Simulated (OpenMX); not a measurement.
Set up this calculation in OpenMX 3.8.5, as the native input.

| Property | Result |
| --- | --- |
| Task | single point |
| Functional | PBE |
| Potentials or basis | OpenMX 2013 PBE set, Al7.0-s2p2d1, Ru7.0-s3p2d2, grid cutoff 400 Ry |
| k mesh | 7 × 7 × 5 |
| Occupations | fermi-dirac, width 0.05 eV |
| Spin | no spin polarisation |
| Mixing scheme | rmm-diisk |
| SCF threshold | 1e-08 Ha |
| Solver | band |
| Max SCF cycles | 100 |

The system is AlRu.

```
Al Ru
1.0
     2.81218    0.00000    0.00000
     0.00000    2.81218    0.00000
     0.00000    0.00000    3.81378
Al Ru
1 1
Direct
  0.50000 0.50000 0.50000
  0.00000 0.00000 0.00000
```

The cell was built by a generator and needn't be a form met in nature.

One way to write it, as run:

AlRu.dat

```
System.CurrrentDirectory             ./
System.Name                          AlRu
DATA.PATH                            ./DFT_DATA13
level.of.stdout                      1
level.of.fileout                     0
Species.Number                       2
<Definition.of.Atomic.Species
  Al  Al7.0-s2p2d1           Al_PBE13
  Ru  Ru7.0-s3p2d2           Ru_PBE13
Definition.of.Atomic.Species>

Atoms.Number                         2
Atoms.SpeciesAndCoordinates.Unit     FRAC
<Atoms.SpeciesAndCoordinates
    1  Al    0.5000000000    0.5000000000    0.5000000000   1.500  1.500
    2  Ru    0.0000000000    0.0000000000    0.0000000000   7.000  7.000
Atoms.SpeciesAndCoordinates>

Atoms.UnitVectors.Unit               Ang
<Atoms.UnitVectors
     2.8121830864    0.0000000000    0.0000000000
     0.0000000000    2.8121830864    0.0000000000
     0.0000000000    0.0000000000    3.8137785455
Atoms.UnitVectors>

scf.XcType                           GGA-PBE
scf.SpinPolarization                 off
scf.ElectronicTemperature            580.226
scf.energycutoff                     400.0
scf.maxIter                          100
scf.EigenvalueSolver                 band
scf.Kgrid                            7 7 5
scf.Mixing.Type                      rmm-diisk
scf.Init.Mixing.Weight               0.05
scf.Min.Mixing.Weight                0.001
scf.Max.Mixing.Weight                0.3
scf.Mixing.History                   25
scf.Mixing.StartPulay                8
scf.criterion                        1.0e-8
scf.stress.tensor                    on
MD.Type                              nomd
```

Potentials or basis: OpenMX 2013 PBE set, Al7.0-s2p2d1, Ru7.0-s3p2d2, grid cutoff 400 Ry.

Command:

```console
$ openmx AlRu.dat -nt 1 > AlRu.std
```

It gave:

* Pressure: -10.9 GPa
* Band gap on the k mesh: none (metal or under the smearing width)
* Mulliken charges: Al +0.14; Ru -0.14 e

Caveat: Mulliken charges move with the basis; the basis of atomic orbitals isn't converged, which shifts pressures, moduli and gaps.

Wall time 67 s on 1 thread of Arm Neoverse V2, on a shared host, peak memory 0.71 GiB.
